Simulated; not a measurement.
# PtTe2: the band gap up the ladder of functionals

The task here is to estimate one member of a computed series from the others.

Program: an electronic-structure code. PAW datasets, plane waves. Note: simulated data, non-magnetic, for a generated structure that need not be the stable one.

### The system as given

The cell was relaxed beforehand with r2SCAN.

In-plane lattice: a = 3.983 Å, b = 3.983 Å, γ = 120.0°; thickness between the outer nuclei 2.79 Å. Near Pt stand 6 Te at 2.69 Å; near Te stand 3 Pt at 2.69 Å.

Structure file:

```
CELL_PARAMETERS angstrom
3.98340 0.00000 0.00000
-1.99170 3.44972 0.00000
0.00000 0.00000 30.52659
ATOMIC_POSITIONS crystal
Pt 0.00000 0.00000 0.29482
Te 0.33333 0.66667 0.34060
Te 0.66667 0.33333 0.24905
```
Two periodic directions, a and b.

Set-up of the first run:

File input.yaml:

```yaml
crystal:
  lattice:
    - [3.9833962422, 0.0, 0.0]
    - [-1.9916981211, 3.4497223391, 0.0]
    - [0.0, 0.0, 30.5265875296]
  atoms:
    - { symbol: Pt, position: [0.0, 0.0, 0.2948249617] }
    - { symbol: Te, position: [0.3333333333, 0.6666666667, 0.3405992359] }
    - { symbol: Te, position: [0.6666666667, 0.3333333333, 0.2490506875] }
  periodic: [true, true, false]
kpoints:
  mp_grid: { grid: [12, 12, 1] }
  band_path:
    path:
      - [0, 0, 0]
      - [0.5, 0, 0]
      - [0.3333333333333, 0.3333333333333, 0]
      - [0, 0, 0]
    npoints: 10
hamiltonian:
  xc: pbe
scf:
  occupations: { method: fermi_dirac, width: 0.02 }
  n_extra_bands: 4
output:
  forces: true
  stress: true
  eigenvalues: true
  write_density: true
  write_potential: true
  elf: true
  volumetric_format: npy
```

Command:

```sh
dft run input.yaml --threads 2 --pin off --max-ram 29491MiB --backend cpu --events-out ev --progress --plain --runs-dir out
```

Steps of the session up to this table: PBE bands along the symmetry lines; Single point with r2SCAN; HSE06; Single point with PBE+SOC; Single point with PBE0; LDA; HSE06+SOC; Single point with r2SCANh; Single point with r2SCAN0.

One of the session's tables, all rows but one given; the rest of the session is left out.

| level | gap (eV) |
| --- | --- |
| PBE | 0.71 |
| r2SCAN | 0.86 |
| HSE06 | 1.11 |
| PBE+SOC | 0.32 |
| PBE0 | 1.72 |
| LDA | 0.67 |
| HSE06+SOC | 0.69 |
| r2SCANh | 1.23 |
| r2SCAN0 | ? |

Estimate the missing values for r2SCAN0.

Worked estimate for «gap (eV)». Against the share of exact exchange, r2SCAN (0, 0.86), r2SCANh (0.1, 1.23) give a slope of 3.70 per unit share; at 0.25 the line stands at 1.78.

As computed: gap (eV): 1.81. In «gap (eV)» the line misses by -0.03.

Meshes: PBE 12×12×1, r2SCAN 12×12×1, HSE06 6×6×1, PBE+SOC 12×12×1, PBE0 6×6×1, LDA 12×12×1, HSE06+SOC 6×6×1, r2SCANh 6×6×1, r2SCAN0 6×6×1

PBE reaches 64 % of the HSE06 value, and r2SCAN 77 %. PBE0 lies 0.61 eV above HSE06, which differs from it by screening the long-range exchange.

To keep in mind: Warnings in the runs' records: stress exchange threshold loose, stress scf threshold loose, xc potential rough in thin density.

Cost: 9 timed runs behind this (inputs of 3 atoms) needed 7 s to 1.9 min of wall time each (median 51 s), on 2 threads of AMD EPYC 7R13 (Zen 3), plus one NVIDIA H100 GPU for 6 of the runs. Of these: LDA single point, 7 s on 2 threads; PBE band structure, 9.2 s on 2 threads; r2SCAN single point, 17 s on 2 threads; r2SCAN0 single point, 62 s on one NVIDIA H100 GPU, with 2 threads; PBE0 single point, 97 s on one NVIDIA H100 GPU, with 2 threads; HSE06 single point, 1.7 min on one NVIDIA H100 GPU, with 2 threads. Each time covers all that its run computed. The hosts were shared, so the times are rough. The program was a development build.
